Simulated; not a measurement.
Is this structure of Si4B3 stable?

Atoms and cell were relaxed at zero pressure (-11.5 % in volume from the start). The relaxed cell:

```
Si B
1.0
    -3.30882    3.30882    3.30882
     3.30882   -3.30882    3.30882
     3.30882    3.30882   -3.30882
Si B
8 6
Direct
  0.14796 0.14796 0.14796
  0.85204 0.50000 0.00000
  0.50000 0.00000 0.35204
  0.00000 0.85204 0.50000
  0.35204 0.50000 0.00000
  0.64796 0.64796 0.64796
  0.00000 0.35204 0.50000
  0.50000 0.00000 0.85204
  0.25000 0.62500 0.37500
  0.37500 0.25000 0.62500
  0.75000 0.87500 0.12500
  0.12500 0.75000 0.87500
  0.62500 0.37500 0.25000
  0.87500 0.12500 0.75000
```

Space group I-43d (No. 220); conventional cell a = 6.618 Å, b = 6.618 Å, c = 6.618 Å, α = 90.00°, β = 90.00°, γ = 90.00°.

Method: PBE, PAW datasets, plane waves to 420 eV, 7×7×7 Γ-centred mesh, fermi-dirac occupations of width 0.100 eV. Spin: none; no U, no spin-orbit coupling.

Question: What is its formation energy?

Answer: 0.757 eV an atom at 0 K against the elements' lowest computed crystals and the free molecules of gases, with no empirical correction.

Question: Is it stable against splitting into other phases?

Answer: Among the phases that we computed and relaxed alike, the lowest mixture with other formulas is 43 % Si + 57 % SiB3 (shares of atoms). The cell lies 781 meV an atom above it, so it would gain by splitting into them.

The start was: a known structure type with other elements put in, at an estimated volume. An invented cell need not be a known compound.

Caveats: differences under 20 meV an atom lie within the error of meshes and cutoff; the relaxation keeps the start's symmetry, so a distorted cell may lie lower.

Timing: the run behind this (14 atoms in its input) took 2.5 min on 2 threads of Arm Neoverse V1. The command was `dft run input.yaml --threads 2 --pin off --max-ram 3584MiB --backend cpu --events-out ev --progress --plain --runs-dir out`. The host was shared, so the time is rough. The program was a development build.
